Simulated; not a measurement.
Level of theory: DFT PBE, scalar-relativistic, plane waves, PAW. All cells share a 420 eV cutoff and Γ-centred k meshes spaced at most about 0.3 Å⁻¹ (2π included). No spin polarisation.

Temperature and zero-point effects are left out.

Compare these two cells of MgZn3O4, each relaxed at this level.

A.

```yaml
crystal:
  lattice:
    - [4.31330, 0.00000, 0.00000]
    - [0.00000, 4.31330, 0.00000]
    - [0.00000, 0.00000, 4.31330]
  atoms:
    - { symbol: Mg, position: [0.00000, 0.00000, 0.00000] }
    - { symbol: Zn, position: [0.50000, 0.00000, 0.50000] }
    - { symbol: Zn, position: [0.50000, 0.50000, 0.00000] }
    - { symbol: Zn, position: [0.00000, 0.50000, 0.50000] }
    - { symbol: O, position: [0.00000, 0.50000, 0.00000] }
    - { symbol: O, position: [0.50000, 0.50000, 0.50000] }
    - { symbol: O, position: [0.00000, 0.00000, 0.50000] }
    - { symbol: O, position: [0.50000, 0.00000, 0.00000] }
```

B.

```yaml
crystal:
  lattice:
    - [4.61300, 0.00000, 0.00000]
    - [0.00000, 4.61300, 0.00000]
    - [0.00000, 0.00000, 4.61300]
  atoms:
    - { symbol: Mg, position: [0.00000, 0.00000, 0.00000] }
    - { symbol: Zn, position: [0.50000, 0.00000, 0.50000] }
    - { symbol: Zn, position: [0.50000, 0.50000, 0.00000] }
    - { symbol: Zn, position: [0.00000, 0.50000, 0.50000] }
    - { symbol: O, position: [0.24832, 0.75168, 0.75168] }
    - { symbol: O, position: [0.24832, 0.24832, 0.24832] }
    - { symbol: O, position: [0.75168, 0.75168, 0.24832] }
    - { symbol: O, position: [0.75168, 0.24832, 0.75168] }
```

Problem. Which form is favoured at zero pressure, and by what margin per atom?

Solution. B is lower, by 88 meV/atom. A has Mg and Zn ordered on rock salt sites, space group Pm-3m (No. 221), 10.0 Å³/atom and a gap of 1.04 eV on its mesh; B has Mg and Zn ordered on zinc blende sites, space group P-43m (No. 215), 12.3 Å³/atom and a gap of 1.29 eV. Counting O atoms around Mg and Zn (those within 1.25 times the shortest such distance or 1.15 times the sum of covalent radii), A has Mg 6, Zn 6 and B has Mg 4, Zn 4. The lower one is the more open, so pressure narrows the difference. In A, around Mg lie 6 O at 2.16 Å; Zn has 6 O at 2.16 Å; O on a site of symmetry 4/mmm has 2 Mg at 2.16 Å and 4 Zn at 2.16 Å; 1 more site not described. In B, Mg is surrounded by 4 O at 1.98 Å; Zn has 4 O at 2.00 Å; O is surrounded by 1 Mg at 1.98 Å and 3 Zn at 2.00 Å. Both come from invented guesses. Shaken at random and relaxed again, B came back. Checks on A: no imaginary mode on a 2×2×2 q mesh. Checks on B: no imaginary mode on a 2×2×2 q mesh.

Kohn–Sham gaps at this level usually fall short of measured ones.
